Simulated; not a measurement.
Start of a relaxation of CoRuC6N6:

```xyz
14
Lattice="0.0000 5.0720 5.0720 5.0720 0.0000 5.0720 5.0720 5.0720 0.0000" Properties=species:S:1:pos:R:3 pbc="T T T"
Co    0.0000    0.0000    0.0000
Ru    5.0720    5.0720    5.0720
C     1.9170    5.0720    5.0720
C     5.0720    1.9170    5.0720
C     5.0720    5.0720    1.9170
C     8.2270    5.0720    5.0720
C     5.0720    8.2270    5.0720
C     5.0720    5.0720    8.2270
N     3.0870    5.0720    5.0720
N     5.0720    3.0870    5.0720
N     5.0720    5.0720    3.0870
N     7.0570    5.0720    5.0720
N     5.0720    7.0570    5.0720
N     5.0720    5.0720    7.0570
```

Level of theory: DFT PBE, scalar-relativistic, plane waves, PAW. Cutoff 420 eV, Gaussian smearing, Γ-centred meshes. Cell and atoms relax first on a coarse mesh and then on a finer one. In between, the cell is made exact in the group found at 0.06 Å. In metals the finer mesh still leaves noise of several meV/atom or more. The steps can't lower the symmetry of their start. Collinear spin, starting moments Co 3.0; Ru 1.0 μB.

A guess keeps its type if space group and coordination stay and the shape of the cell changes little (axis ratios within about 15 %, angles within 6°); the volume may change.

**Question.** Will the relaxed cell still be of the starting type?

**Answer.** It keeps its type. The symmetry stays Fm-3m (No. 225). The volume per atom shrinks by 2.0 %, from 18.6 to 18.3 Å³. The shortest distance stays 1.17 Å (C–N). Counting neighbours within 15 % of an atom's shortest distance, the start has C 1, Co 6, N 1, Ru 6 and the end C 1, Co 6, N 1, Ru 6.

Energies over the elements count from the elements' standard structures at the same level (N₂ as a molecule), with no fitted energy shifts.

**Question.** At what energy does it end?

**Answer.** +0.33 eV/atom. It can't be a ground state, since the elements alone are lower.

The last run used collinear spin, an 8×8×8 mesh for its 14-atom cell and Gaussian smearing of 0.10 eV. The reference form of C is held partly by dispersion forces, which this level lacks. The magnetic state reached may not be the lowest. A structure relaxed within its symmetry needn't be a true minimum.

Wall-clock times with 14 atoms in the input, where recorded: PBE single point, 26 s; PBE cell relaxation (3 runs), 84 s to 2 min each. They ran on one thread of Intel Xeon Platinum 8223CL (Skylake/Cascade Lake). Launch command: `dft run input.yaml --threads 1 --pin off --max-ram 2560MiB --backend cpu --events-out ev --progress --plain --runs-dir out`. Each time covers all that its run computed. The hosts were shared with other jobs. The program was a development build.
